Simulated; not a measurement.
Method: DFT PBE, scalar-relativistic, plane waves, PAW. All cells share a 420 eV cutoff and Γ-centred k meshes spaced at most about 0.3 Å⁻¹ (about 0.25 or finer for metals, 2π included). No spin polarisation.

All energies are static (0 K, no zero-point motion).

Question: Which of these relaxed structures of Ta3GeMo is the lowest in energy?
A.

Space group R3m:H (No. 160). a = 4.616 Å, b = 4.616 Å, c = 13.943 Å, α = 90.00°, β = 90.00°, γ = 120.00°
| atom | site | symmetry | x | y | z |
| --- | --- | --- | --- | --- | --- |
| Ta | 3a | 3m | 0.0000 | 0.0000 | 0.2005 |
| Ta | 3a | 3m | 0.3333 | 0.6667 | 0.2699 |
| Ta | 3a | 3m | 0.3333 | 0.6667 | 0.0698 |
| Ge | 3a | 3m | 0.6667 | 0.3333 | 0.3294 |
| Mo | 3a | 3m | 0.6667 | 0.3333 | 0.1304 |

B.

Space group P4/mmm (No. 123). a = 3.372 Å, b = 3.372 Å, c = 14.995 Å, α = 90.00°, β = 90.00°, γ = 90.00°
```tsv
atom	site	symmetry	x	y	z
Ta	1d	4/mmm	0.5000	0.5000	0.5000
Ta	2h	4mm	0.5000	0.5000	0.7021
Ta	1a	4/mmm	0.0000	0.0000	0.0000
Ta	2h	4mm	0.5000	0.5000	0.8945
Ge	2g	4mm	0.0000	0.0000	0.1990
Mo	2g	4mm	0.0000	0.0000	0.3940
```

Answer: B. The other, A, lies 157 meV/atom higher. Counting Mo or Ta atoms around Ge (for each partner element, those within 1.25 times its shortest distance or 1.15 times the sum of covalent radii, where it is the nearest in units of that sum or under 1.3): B has Ge 10; A has Ge 14. Both come from invented guesses.

These runs have no spin–orbit coupling, which can matter for Ta. Cells relaxed within their symmetry can be saddle points. Some candidate types were left out of the draw beforehand, so a known form may be missing.
